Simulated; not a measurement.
Theory: DFT PBE, scalar-relativistic, plane waves, PAW. Settings: cutoff 420 eV, Γ-centred meshes spaced at most about 0.3 Å⁻¹, and about 0.25 Å⁻¹ or finer for metals (2π included), Gaussian smearing. No spin polarisation in the final relaxations.

Temperature and zero-point effects are left out. All come from trial cells, and lower structures may exist.

**Question.** Order these relaxed structures of HfOs by energy, lowest first, with the energy over the lowest of them.
A.

```xyz
2
Lattice="0.0000 2.6988 2.6988 2.6988 0.0000 2.6988 2.6988 2.6988 0.0000" Properties=species:S:1:pos:R:3 pbc="T T T"
Hf    0.0000    0.0000    0.0000
Os    2.6988    2.6988    2.6988
```

B.

```xyz
2
Lattice="2.8768 0.0000 0.0000 -1.4384 2.4914 0.0000 0.0000 0.0000 5.1584" Properties=species:S:1:pos:R:3 pbc="T T T"
Hf    0.0000    0.0000    0.0000
Os    0.0000    0.0000    2.5792
```

C.

```xyz
4
Lattice="4.6657 0.0000 0.0000 -2.3328 4.0406 0.0000 0.0000 0.0000 4.7851" Properties=species:S:1:pos:R:3 pbc="T T T"
Hf    0.0000    2.6937    0.0000
Hf    2.3328    1.3469    0.0000
Os    0.0000    0.0000    3.5520
Os    0.0000    0.0000    1.2331
```

D.

```xyz
4
Lattice="4.2461 0.0000 0.0000 -2.1230 3.6772 0.0000 0.0000 0.0000 6.4303" Properties=species:S:1:pos:R:3 pbc="T T T"
Hf    0.0000    0.0000    1.6688
Hf    0.0000    0.0000    4.7615
Os    0.0000    2.4515    3.2151
Os    2.1230    1.2257    3.2151
```

**Answer.** A (0 meV/atom), D (78 meV/atom), B (341 meV/atom), C (566 meV/atom). Forms: A rock salt type, Fm-3m; D P6/mmm; B P6/mmm; C P6/mmm. Counting all near atoms (those within 1.25 times the shortest distance at each site; a plus sign parts nearer from farther groups): A has Hf 6, Os 6; D has Hf 8, Os 3+6; B has Hf 2+6, Os 2+6; C has Hf 9, Os 2. Even the lowest lies +0.36 eV/atom against the elements.

Spin–orbit coupling, which can matter for Hf and Os, is left out. Cells relaxed within their symmetry can be saddle points. The part of the Crystallography Open Database at hand lists HfOs in space group No. 221, which no cell shown has. Some structure types and database cells were kept out of the candidates from the start, so a known form may be missing.

Run times: 4 of the runs behind this (PBE cell relaxation; inputs of 2 to 4 atoms) took 36 s to 1.8 min of wall time each, on one thread of Arm Neoverse V2. Launch command: `dft run input.yaml --threads 1 --pin off --max-ram 2560MiB --backend cpu --events-out ev --progress --plain --runs-dir out`. The hosts were shared, and the program was a development build.
